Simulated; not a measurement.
Method: DFT PBE, scalar-relativistic, plane waves, PAW. Settings: cutoff 420 eV, Γ-centred meshes spaced at most about 0.3 Å⁻¹, and about 0.25 Å⁻¹ or finer for metals (2π included), Gaussian smearing. Spin is collinear in cells that carry moments; the others ran without spin or lost their moments.

Temperature and zero-point effects are left out.

Two relaxed structures of Ta₃PbO:

A. (parallel moments up to 1.0 μB)

```cif
data_structure
_symmetry_space_group_name_H-M 'Pm-3m'
_symmetry_Int_Tables_number 221
_cell_length_a 5.1678
_cell_length_b 5.1678
_cell_length_c 5.1678
_cell_angle_alpha 90.000
_cell_angle_beta 90.000
_cell_angle_gamma 90.000
_cell_volume 138.01
loop_
_atom_site_label
_atom_site_type_symbol
_atom_site_symmetry_multiplicity
_atom_site_Wyckoff_symbol
_atom_site_fract_x
_atom_site_fract_y
_atom_site_fract_z
_atom_site_occupancy
Ta1 Ta 3 c 0.50000 0.00000 0.50000 1
Pb1 Pb 1 b 0.50000 0.50000 0.50000 1
O1 O 1 a 0.00000 0.00000 0.00000 1
```

B. (no moments)

```cif
data_structure
_symmetry_space_group_name_H-M 'Pm-3m'
_symmetry_Int_Tables_number 221
_cell_length_a 5.1503
_cell_length_b 5.1503
_cell_length_c 5.1503
_cell_angle_alpha 90.000
_cell_angle_beta 90.000
_cell_angle_gamma 90.000
_cell_volume 136.61
loop_
_atom_site_label
_atom_site_type_symbol
_atom_site_symmetry_multiplicity
_atom_site_Wyckoff_symbol
_atom_site_fract_x
_atom_site_fract_y
_atom_site_fract_z
_atom_site_occupancy
Ta1 Ta 3 d 0.50000 0.00000 0.00000 1
Pb1 Pb 1 a 0.00000 0.00000 0.00000 1
O1 O 1 b 0.50000 0.50000 0.50000 1
```

Problem. Which magnetic state is lower, and by how much?

Solution. A is lower, by 16 meV/atom. The two are one arrangement of atoms in two magnetic states, so this is the energy between those states, with the strain that each brings. A has the antiperovskite type, space group Pm-3m (No. 221), 27.6 Å³/atom and no gap on its mesh; B has the antiperovskite type, space group Pm-3m (No. 221), 27.3 Å³/atom and no gap. Even the lower one lies +3.05 eV/atom against the reference forms of the elements (uncorrected), so neither is stable at this level. Both come from invented guesses. The lowest form computed isn't among them: it has the antiperovskite type, space group Pm-3m (No. 221), 16.4 Å³/atom and lies 3.29 eV/atom below the best shown.

The k mesh leaves some 4 meV/atom of noise in the energy of each metallic cell. Spin–orbit coupling, which can matter for Pb and Ta, is left out. Another magnetic order may lie lower.
